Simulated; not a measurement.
An input:

```yaml
crystal:
  lattice:
    - [14.0, 0.0, 0.0]
    - [0.0, 14.4, 0.0]
    - [0.0, 0.0, 14.8]
  atoms:
    - { symbol: Cr, position: [0.5, 0.5, 0.5], spin: 6.0 }
  symmetry: { detect: false, time_reversal: true }
hamiltonian:
  xc: r2scan
  pseudopotentials:
    kind: paw
    paw:
      Cr: "pseudopotentials/Cr.paw"
basis:
  ecutwfc: 500
  fft_grid_basis: typed
kpoints:
  mp_grid: { grid: [1, 1, 1], shift: [0, 0, 0] }
magnetization:
  spin_polarized: true
scf:
  occupations: { method: fermi_dirac, width: 0.01 }
```

Terminal output

```
Engine: dft, aarch64-unknown-linux-gnu
Pseudopotentials: kind: paw
Pseudopotential: Cr, paw, valence charge 14, recommended cutoff 500 eV (meta_gga) 
Functional definition: r2SCAN
  parameter k0 = 0.174
  parameter k1 = 0.065
  parameter a1 = 4.9479
  exchange = r2scan_x(k0 = k0, k1 = k1, a1 = a1)
  correlation = r2scan_c
Crystal: 1 atoms, lattice volume = 2983.680 Å³
Basis set: ecut = 500 eV, 75747 PW (Γ), exchange–correlation on 432×432×432 points (64 copies of the dense FFT grid, shifted against one another)
Bands: 14, of which v1, the nominal top of the filled ones, is band 7 counted from 1 (6 counted from 0)
Symmetry: 1 space group operations
k-points: 1
Non-local potential: Cr, projectors of the file, l = 0: 3, l = 1: 2, l = 2: 3, l = 3: 1
PAW form: soft (Blöchl's): semilocal exchange-correlation on the pseudo side does not see the compensation charge
PAW frozen core: Cr, regenerated for the run's functional (the file was generated under x = pbe(κ = 0.804, μ = 0.2195149727645171), c = pbe(β = 0.06672455060314922))
PAW one-centre angular grid: Cr, 590 points (default); XC on 160 Gauss nodes
Initial density: superposition of atomic densities (neutral atoms: chi_scale 0, normalization atom)
Starting moments: Σ|m| = 6 μB on 1 of 1 site
Initial wavefunctions: pseudopotential atomic-orbital guess
Functional: x = r2scan, c = r2scan; τ floored in thin density (d = 2e-4 eV/Å³)
iter 1 solved again at ethr=2.96e-3 eV; its pass at ethr=3.10e-3 eV (dr2=4.15e-1 eV) is discarded
SCF iter   1: F=—  HF=-3379.338785 eV  |F-HF|=—  |Δ(HF+E_count)|=         —  Δρ=3.33e-3 (↑3.33e-3 ↓1.82e-4)  dr2=3.71e-1  dr2_τ=3.64e-3  dr2_m=8.08e-2  M=6.000 μB ∫|m|=6.005 μB  β_m=1.00  ethr=2.96e-3  ⟨swp⟩=1.5  Hψ=254  notcnv=0
Mixer restart at iter 1: flushing history
spin=Collinear: Resta preconditioning applied to the charge; magnetization (m = ρ↑ − ρ↓) channel mixes plain (no charge-response kernel on spin).
SCF iter   2: F=—  HF=-3379.157680 eV  |F-HF|=—  |Δ(HF+E_count)|=   1.81e-1  Δρ=9.30e-4 (↑5.65e-4 ↓9.30e-4)  dr2=3.97e-2  dr2_τ=8.63e-4  dr2_m=1.25e-2  M=6.000 μB ∫|m|=6.005 μB  β_m=1.00  ethr=2.65e-3  ⟨swp⟩=4.0  Hψ=86  notcnv=0  defer=3  κ⁻¹=1.0e0(r=1)
SCF iter   3: F=—  HF=-3379.211062 eV  |F-HF|=—  |Δ(HF+E_count)|=         —  Δρ=4.09e-4 (↑4.09e-4 ↓2.34e-4)  dr2=6.13e-3  dr2_τ=1.93e-4  dr2_m=1.46e-3  M=6.000 μB ∫|m|=6.005 μB  β_m=1.00  ethr=2.83e-4  ⟨swp⟩=5.0  Hψ=68  notcnv=0  defer=3  κ⁻¹=1.0e0(r=1)
SCF iter   4: F=—  HF=-3379.221887 eV  |F-HF|=—  |Δ(HF+E_count)|=   1.08e-2  Δρ=1.45e-4 (↑1.45e-4 ↓1.45e-4)  dr2=2.78e-3  dr2_τ=7.48e-5  dr2_m=6.49e-6  M=6.000 μB ∫|m|=6.005 μB  β_m=1.00  ethr=4.38e-5  ⟨swp⟩=5.0  Hψ=77  notcnv=0  defer=3  κ⁻¹=3.8e-3(r=2)
SCF iter   5: F=—  HF=-3379.226404 eV  |F-HF|=—  |Δ(HF+E_count)|=   4.52e-3  Δρ=6.13e-5 (↑2.15e-5 ↓6.13e-5)  dr2=1.48e-4  dr2_τ=1.14e-5  dr2_m=2.80e-5  M=6.000 μB ∫|m|=6.005 μB  β_m=1.00  ethr=1.98e-5  ⟨swp⟩=6.0  Hψ=80  notcnv=0  defer=3  κ⁻¹=4.9e-4(r=3)
SCF iter   6: F=—  HF=-3379.226892 eV  |F-HF|=—  |Δ(HF+E_count)|=   4.88e-4  Δρ=8.94e-6 (↑8.94e-6 ↓7.00e-6)  dr2=7.59e-6  dr2_τ=1.14e-7  dr2_m=5.09e-8  M=6.000 μB ∫|m|=6.005 μB  β_m=1.00  ethr=1.05e-6  ⟨swp⟩=7.0  Hψ=98  notcnv=0  defer=3  κ⁻¹=1.7e-5(r=4)
SCF iter   7: F=—  HF=-3379.226939 eV  |F-HF|=—  |Δ(HF+E_count)|=   4.68e-5  Δρ=4.50e-6 (↑4.50e-6 ↓4.16e-6)  dr2=2.15e-6  dr2_τ=4.71e-8  dr2_m=1.07e-8  M=6.000 μB ∫|m|=6.005 μB  β_m=1.00  ethr=5.42e-8  ⟨swp⟩=5.0  Hψ=69  notcnv=0  defer=3  κ⁻¹=1.2e-6(r=5)
SCF iter   8: F=—  HF=-3379.227052 eV  |F-HF|=—  |Δ(HF+E_count)|=   1.13e-4  Δρ=1.67e-6 (↑1.67e-6 ↓9.20e-7)  dr2=1.44e-7  dr2_τ=6.21e-9  dr2_m=2.94e-8  M=6.000 μB ∫|m|=6.005 μB  β_m=1.00  ethr=1.53e-8  ⟨swp⟩=5.0  Hψ=72  notcnv=0  defer=3  κ⁻¹=8.9e-8(r=6)
SCF iter   9: F=—  HF=-3379.227053 eV  |F-HF|=—  |Δ(HF+E_count)|=   7.95e-7  Δρ=5.55e-7 (↑5.55e-7 ↓4.23e-7)  dr2=5.41e-9  dr2_τ=1.23e-9  dr2_m=2.09e-10  M=6.000 μB ∫|m|=6.005 μB  β_m=1.00  ethr=1.03e-9  ⟨swp⟩=4.0  Hψ=68  notcnv=0  defer=3  κ⁻¹=2.3e-9(r=7)
iter 10 met the thresholds in force, and the SCF goes on: an eigenvalue changes by 61.04 meV, over its tolerance of 10.00 meV (output.eigenvalues, Limitations)
SCF iter  10: F=-3379.227052 eV  HF=-3379.227051 eV  |F-HF|=9.96e-7  |Δ(HF+E_count)|=   2.26e-6  Δρ=2.09e-7 (↑1.42e-7 ↓2.09e-7)  dr2=9.44e-10  dr2_τ=2.92e-10  dr2_m=5.71e-11  M=6.000 μB ∫|m|=6.005 μB  β_m=1.00  ethr=3.86e-11  ⟨swp⟩=1.0  Hψ=95  notcnv=0  κ⁻¹=1.4e-9(r=8)
iter 11 met the thresholds in force, and the SCF goes on: an eigenvalue changes by 25.89 meV, over its tolerance of 10.00 meV (output.eigenvalues, Limitations)
SCF iter  11: F=-3379.227052 eV  HF=-3379.227052 eV  |F-HF|=3.00e-9  |Δ(HF+E_count)|=   9.97e-7  Δρ=6.18e-8 (↑6.18e-8 ↓5.91e-8)  dr2=8.67e-11  dr2_τ=2.33e-11  dr2_m=2.09e-12  M=6.000 μB ∫|m|=6.005 μB  β_m=1.00  ethr=6.74e-12  ⟨swp⟩=1.0  Hψ=106  notcnv=0
Mixer restart at iter 11: flushing history
SCF iter  12: F=-3379.227052 eV  HF=-3379.227052 eV  |F-HF|=3.46e-11  |Δ(HF+E_count)|=   3.14e-9  Δρ=4.52e-8 (↑4.52e-8 ↓7.63e-9)  dr2=4.92e-11  dr2_τ=6.43e-13  dr2_m=1.82e-11  M=6.000 μB ∫|m|=6.005 μB  ethr=1.00e-12  ⟨swp⟩=1.0  Hψ=101  notcnv=0
SCF 1 converged in 12 iterations: F = -3379.227052 eV  dr2 = 4.92e-11
iteration 12: the least curvature of the free energy that was read at this close is 0.549 (0.751 in the run's own bands): not negative
this state was not tested for a lower state beside it, because the mixer in use, unlike msr1, does not test its closes by its own steps (another_mixer; see scf.mixing.algorithm and scf.lower_state_search)
SCF converged after 12 iterations
an eigenvalue changed by more than its tolerance at an iteration that met the thresholds in force, so the SCF went on 2 times, its first undamped step at iteration 11: the last check found none over its tolerance
Magnetization: 6.0000 μB (10.0000 up, 4.0000 down)
Absolute magnetization: 6.0048 μB (∫|ρ↑−ρ↓|, with the PAW one-centre terms)
Spin contamination: 0.0001 ħ² per cell (⟨S²⟩ above its minimum at these occupations)
Per-site moments (μB) at R_I (Å): [(5.9999306051537795, 5.775)]
Free energy (F): -3379.227052 eV
Harris-Foulkes:  -3379.227052 eV  (|F-HF|=3.46e-11)
Internal energy: -3379.227052 eV  (E = F + TS)
E sigma→0 (E₀):  -3379.227052 eV
Fermi energy:    -2.361034 eV
--- Per-component energies (eV) ---
  E_band       = -443.731024
  E_kinetic    = 345.747808
  E_local      = -3950.636850  (includes V_loc(G=0)·N_el)
  E_nonlocal   = 93.882072
  E_hartree    = 1758.040095
  E_xc         = -132.432691
  E_vxc        = -195.792378  (∫ρ·V_xc dr)
  E_paw        = -1215.653693  (= ΣΔE_a)
  E_vpaw       = -267.994597  (= ΣTr[D̂ρ^β])
  E_aug_tail   = 0.000231  (compensation charges beyond the density's cutoff)
  E_vtau       = 14.983039  (kinetic-family band-sum trace: ∫τ·v_τ [+ j·A + Jᵃ·Aᵃ] dr)
  E_ewald      = -277.901696
  E_core_change = -0.272327  (= ΣΔE_core)
  E_smearing   = -0.000000  (= −TS)
  E_closure    = 0.000000  (closes the sum)
  Σ components = -3379.227052   (vs F -3379.227052, Δ=0.00e0)
--- Band table (eV) ---
  k-point 0 ↑: bands = ["-77.6428", "-47.9278", "-47.9278", "-47.9278", "-4.6150", "-3.7729", "-3.7729", "-3.7729", "-3.7729", "-3.7729", "-0.9552", "-0.9543", "-0.9532", "0.0613"]
  k-point 0 ↓: bands = ["-72.0385", "-42.2622", "-42.2622", "-42.2622", "-0.6864", "0.2477", "0.6452", "0.6733", "0.7040", "0.7939", "0.8391", "1.1584", "1.2315", "1.2430"]
```

Command:

```sh
dft run input.yaml --threads 4 --pin off --max-ram 10240MiB --backend cpu --events-out ev --progress --plain --runs-dir out
```

On 4 threads of Arm Neoverse V1 (shared host) this took about 520 s of wall time and 2100 s of CPU time, with 5.8 GiB at the peak.
